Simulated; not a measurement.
# NaFeO2 (R-3m): magnetic orders compared

The task here is to estimate one member of a computed series from the others.

The COD entry's cell or inner coordinates are ideal or old and differ from later refinements, so a difference from it is no clean test against experiment.

Program: an electronic-structure code. Level of theory: DFT PBE+U (U_eff = 4 eV on Fe 3d), scalar-relativistic, plane waves, PAW. These are calculated values, not measurements.

## The starting structure

It takes space group R-3m (No. 166, trigonal). The conventional cell has a = 3.081 Å, b = 3.081 Å, c = 16.318 Å, α = 90.00°, β = 90.00°, γ = 120.00°. Na (site symmetry -3m) is surrounded by 6 O at 2.40 Å. Around Fe (site symmetry -3m) lie 6 O at 2.09 Å. Around O (site symmetry 3m) lie 3 Fe at 2.09 Å and 3 Na at 2.40 Å.

Structure file:

```
Na Fe O
1.0
     1.54040    0.88935    5.43925
    -1.54040    0.88935    5.43925
     0.00000   -1.77870    5.43925
Na Fe O
1 1 2
Direct
  0.00000 0.00000 0.00000
  0.50000 0.50000 0.50000
  0.76579 0.76579 0.76579
  0.23421 0.23421 0.23421
```

This cell comes from an earlier session at PBE+U (U_eff = 4 eV on Fe 3d): 11.177 Å³/atom at 0.02 GPa, on a 6×6×6 mesh.

The first run:

input.yaml

```yaml
crystal:
  lattice:
    - [1.5403969681, -0.8893486046, 10.8784954692]
    - [0.0, 1.7786972081, 10.8784954693]
    - [-1.5403969681, -0.8893486046, 10.8784954692]
  atoms:
    - { symbol: Na, position: [0.0, 0.0, 0.0] }
    - { symbol: Fe, position: [0.25, 0.25, 0.25], spin: 5.0 }
    - { symbol: O, position: [0.3828941311, 0.3828941311, 0.3828941311] }
    - { symbol: O, position: [0.1171058689, 0.1171058689, 0.1171058689] }
    - { symbol: Na, position: [0.5, 0.5, 0.5] }
    - { symbol: Fe, position: [0.75, 0.75, 0.75], spin: -5.0 }
    - { symbol: O, position: [0.8828941311, 0.8828941311, 0.8828941311] }
    - { symbol: O, position: [0.6171058689, 0.6171058689, 0.6171058689] }
basis:
  ecutwfc: 300
  ecutrho_ratio: 4
kpoints:
  mp_grid: { grid: [5, 5, 5] }
hamiltonian:
  xc: pbe
  hubbard: { sites: [{ species: Fe, l: d, u_eff: 4.0 }] }
scf:
  occupations: { method: gaussian, width: 0.05 }
output:
  forces: true
  stress: true
  eigenvalues: true
  populations: true
  hubbard: { sites: [{ species: Fe, l: d }] }
magnetization:
  spin_polarized: true
```

Started as:

```
dft run input.yaml --threads 2 --pin off --max-ram 5120MiB --backend cpu --events-out ev --progress --plain --runs-dir out
```

Steps of the session up to this table: Coarse mesh, to find the state of the open shells; Antiferromagnetic, propagation vector (0, 0, 3/2); Antiferromagnetic, propagation vector (0, -1/2, 1/2); Antiferromagnetic, propagation vector (-1/2, 0, 1).

One of the session's tables, all rows but one given; the rest of the session is left out.

| order | above the lowest (meV/atom) | pressure (GPa) | gap on the mesh (eV) |
| --- | --- | --- | --- |
| ferromagnetic | 4.0 | 0.0 | 1.51 |
| antiferromagnetic, propagation vector (0, 0, 3/2) | ? | ? | ? |
| antiferromagnetic, propagation vector (0, -1/2, 1/2) | 1.0 | -0.5 | 1.70 |
| antiferromagnetic, propagation vector (-1/2, 0, 1) | 0.0 | -0.6 | 1.71 |

Estimate the missing values for antiferromagnetic, propagation vector (0, 0, 3/2).

The run gave: above the lowest (meV/atom): 2.9; pressure (GPa): 0.0; gap on the mesh (eV): 1.56. In the column «above the lowest (meV/atom)» it lies between antiferromagnetic, propagation vector (0, -1/2, 1/2) (1.0) and ferromagnetic (4.0).

The first row is the run of the earlier session that started with parallel moments (-1774.8678 eV/atom).

The work goes on in this order: antiferromagnetic, propagation vector (-1/2, 0, 1), the lowest.

Limits of these values: These runs use low settings on purpose, so the order of the states isn't a property of the material. Only these orders were tried, at zero temperature; the one found in experiment may not be among them. Warnings in the runs' records: cutoff below recommended, given moment on shells, stability check not made.

Time and hardware: 7 of the runs behind this (inputs of 4 to 8 atoms) took 5.4 s to 1.8 min of wall time each (median 7.3 s), on 2 threads of Arm Neoverse V1. The hosts were shared, and the program was a development build.
